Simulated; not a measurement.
**YCuO2: how the settings move a single-point run**

How sensitive is a single-point run of YCuO2 to its settings? A reference run comes first, then one run with altered input. The cell is built on a prototype (ordering on rocksalt) and needn't be the phase found in nature.

Computed with an electronic-structure code (reference: DFT, HSE06, plane waves, PAW, unless a step's input says otherwise).

5 further runs of the same task are left out: 5 that didn't finish.

## 1. The structure to begin with

Symmetry: R-3m, No. 166, trigonal system. The conventional cell has a = 3.434 Å, b = 3.434 Å, c = 14.328 Å, α = 90.00°, β = 90.00°, γ = 120.00°. Cu (site symmetry -3m) has 6 O at 2.34 Å as nearest neighbours. Around Y (site symmetry -3m) lie 6 O at 2.29 Å. O (site symmetry 3m) has 3 Y at 2.29 Å and 3 Cu at 2.34 Å as nearest neighbours.

Coordinates:

```
CELL_PARAMETERS angstrom
1.71690 0.99126 4.77610
-1.71690 0.99126 4.77610
0.00000 -1.98251 4.77610
ATOMIC_POSITIONS crystal
Cu 0.00000 0.00000 0.00000
Y 0.50000 0.50000 0.50000
O 0.24628 0.24628 0.24628
O 0.75372 0.75372 0.75372
```

## 2. Reference

input.yaml

```yaml
crystal:
  lattice:
    - [1.7169044214, 0.9912552298, 4.77609529]
    - [-1.7169044214, 0.9912552298, 4.77609529]
    - [0.0, -1.9825104597, 4.77609529]
  atoms:
    - { symbol: Cu, position: [1.0, 0.0, 0.0] }
    - { symbol: "Y", position: [0.5, 0.5, 0.5] }
    - { symbol: O, position: [0.2462751066, 0.2462751066, 0.2462751066] }
    - { symbol: O, position: [0.7537248934, 0.7537248934, 0.7537248934] }
kpoints:
  mp_grid: { grid: [4, 4, 4] }
hamiltonian:
  xc: hse06
scf:
  occupations: { method: fixed }
  n_extra_bands: 5
output:
  forces: true
  stress: true
  eigenvalues: true
```

On the command line:

```bash
$ dft run input.yaml --threads 4 --pin off --max-ram 3686MiB --backend cpu --events-out ev --progress --plain --runs-dir out
```

## 3. Variant: exchange pbe, correlation pbe, coeff 0.5

Edit input.yaml of step 2 so:

```diff
@@ -13,3 +13,3 @@
 hamiltonian:
-  xc: hse06
+  xc: { exchange: pbe, correlation: pbe, exx: { coeff: 0.5 } }
 scf:
```

**Question.** What will these runs give? Wanted: for each run, ending; energy change; pressure; gap; force.

As calculated:

| run | ending | energy change | pressure (GPa) | gap (eV) | force (eV/Å) | cycles | time |
| --- | --- | --- | --- | --- | --- | --- | --- |
| reference | converged | - | 0.0 | 2.76 | 0.30 | 19 | 13 s |
| 1: exchange pbe, correlation pbe, coeff 0.5 | converged | not comparable | -3.0 | 6.36 | 0.55 | 26 | 15 s |

Residual by cycle in the longest SCF loop of each run; runs are numbered as in the table. The quantity is the density residual dr2, in eV.

| cycle | reference | run 1 |
| --- | --- | --- |
| 1 | 0.478 | 0.909 |
| 2 | 0.305 | 0.166 |
| 3 | 0.0218 | 0.0816 |
| 4 | 0.0129 | 0.0625 |
| 5 | 1.5e-4 | 0.0125 |
| 6 | 1.6e-4 | 0.00244 |
| 7 | 6.1e-6 | 5.6e-4 |
| 8 | - | 9.6e-5 |

**Reading.** Total energies don't compare across a change of functional; the pressure goes from 0.0 to -3.0 GPa, the gap on the mesh goes from 2.76 to 6.36 eV and the largest force goes from 0.30 to 0.55 eV/Å. At this fixed cell a lower pressure means that this functional prefers a smaller volume than the reference.

Run times: of two timed runs behind this (inputs of 4 atoms), the shorter took 13 s of wall time and the longer 15 s, on 4 threads (processor not recorded). Of these: HSE06 single point, 13 s. The program was a development build.
